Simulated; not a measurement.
## BP2: a bulk modulus from differences

It was reached by relaxing an invented guess, and it needn't be the stable form of this composition.

The calculation used an electronic-structure code, DFT PBE, scalar-relativistic, plane waves, PAW. The final run on the 6-atom cell used 420 eV, a Γ-centred 12×12×4 mesh, 0.10 eV smearing and no spin polarisation.

```
CELL_PARAMETERS angstrom
3.26348 0.00000 0.00000
-1.63174 2.82626 0.00000
0.00000 0.00000 8.86925
ATOMIC_POSITIONS crystal
B 0.00000 0.00000 0.33698
B 0.66667 0.33333 0.04195
P 0.00000 0.00000 0.55974
P 0.66667 0.33333 0.26489
P 0.33333 0.66667 0.96937
P 0.66667 0.33333 0.69407
```

The cell was set to several volumes, with shape and atoms relaxed at each where symmetry leaves them free. Pressure is positive in compression, and energies count from the lowest row. No row has a gap on its mesh.

```csv
row,V (Å³/atom),P (GPa),ΔE (meV/atom)
1,11.998,17.60,80.0
2,12.407,12.07,42.2
3,12.816,?,?
4,13.225,3.31,4.1
5,13.634,0.00,0.0
6,14.043,-2.63,3.5
7,14.452,-4.54,12.9
8,14.998,-5.70,30.9
```

Question: Find B = −V·ΔP/ΔV from rows 4 and 6 and from rows 1 and 2, and from the two its slope B′ and its value B0 at zero pressure.

Answer: Rows 4 and 6 give −(13.225 + 14.043)/2 × (-2.63 − (3.31))/(14.043 − 13.225) = 99.0 GPa at a mean pressure of 0.34 GPa. Rows 1 and 2 give −(11.998 + 12.407)/2 × (12.07 − (17.60))/(12.407 − 11.998) = 165.0 GPa at a mean pressure of 14.84 GPa. So B′ = (165.0 − 99.0)/(14.84 − (0.34)) = 4.55 and B0 = 99.0 − 4.55 × (0.34) = 97.5 GPa. A third-order Birch–Murnaghan fit to all the energies gives B0 = 93.4 GPa and B′ = 6.6.

Question: Estimate the pressure and energy of row 3.

Answer: From row 5, V0 = 13.634 × (1 + (0.00)/97.5) = 13.634 Å³/atom. Murnaghan's form P = (B0/B′)·[(V0/V)^B′ − 1] gives (97.5/4.55) × [(13.634/12.816)^4.55 − 1] = 6.97 GPa; the computed pressure is 7.33 GPa, so the estimate is off by -0.36 GPa. The work of compression from row 4, with the mean of the two pressures, gives ΔE = 4.1 + (6.97 + 3.31)/2 × (13.225 − 12.816)/160.2 × 1000 = 17.2 meV/atom (1 eV/Å³ = 160.2 GPa); the computed value is 17.5 meV/atom.

Weakly bound directions are ill-defined at this level, which has no dispersion term. All volumes keep the k mesh of the relaxed cell. A later test with randomly moved atoms came back to the same energy, though modes that don't fit the test's cell weren't probed.

Wall time of the runs with 6 atoms in the input, where recorded: PBE cell relaxation (2 runs), 18 to 58 s each; PBE fixed-volume relaxation (7 runs), 50 to 67 s each. They ran on one thread of Intel Xeon at 2.7 GHz. Launch command: `dft run input.yaml --threads 1 --pin off --max-ram 2560MiB --backend cpu --events-out ev --progress --plain --runs-dir out`. This isn't a like-for-like benchmark. The hosts were shared, so the times are rough. The program was a development build.
